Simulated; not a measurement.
## Structures of BeOs3: which is lowest?

Plane-wave DFT with scalar-relativistic PAW potentials, cutoff 420 eV, Γ-centred meshes chosen by cell and gap, Gaussian smearing with energies taken to zero width. Every cell was relaxed (cell and atoms) in a run of its own, within the symmetry of its start. Functional: PBE.

Relaxed structures (starts from databases or built by putting these elements on another compound's sites):
A. Pm-3m, 4 atoms in the computed cell, a = 3.769 Å; sites (symmetry × multiplicity) Be m-3m × 1, Os 4/mm.m × 3; start: built
B. Pm-3n, 8 atoms in the computed cell, a = 4.769 Å; sites (symmetry × multiplicity) Be m-3. × 2, Os -4m.2 × 6; start: built
C. Fm-3m, 4 atoms in the computed cell, a = 5.975 Å; sites (symmetry × multiplicity) Be m-3m × 4, Os -43m × 8 + m-3m × 4; start: built

Problem. Rank them by energy. Could pressure change the order?

Solution.
| structure | group | E − E(lowest) (meV/atom) | V (Å³/atom) | gap on mesh (eV) |
| --- | --- | --- | --- | --- |
| C | Fm-3m | 0.0 | 13.33 | 0.00 |
| A | Pm-3m | 75 | 13.38 | 0.00 |
| B | Pm-3n | 191 | 13.56 | 0.00 |

C is lowest, 75 meV/atom under A. The lowest is also the densest of these, so pressure wouldn't bring one of the others in at first order. Other structures may lie lower than all of these, and vibrations aren't counted.

Spin-orbit coupling is left out, which matters for the bands of heavy elements.

Run times: 3 timed runs behind this (PBE cell relaxation; inputs of 4 to 8 atoms) took 28 to 44 s of wall time each, on one thread of Arm Neoverse V2. Launch command: `dft run input.yaml --threads 1 --pin off --max-ram 2560MiB --backend cpu --events-out ev --progress --plain --runs-dir out`. The hosts were shared, and the program was a development build.
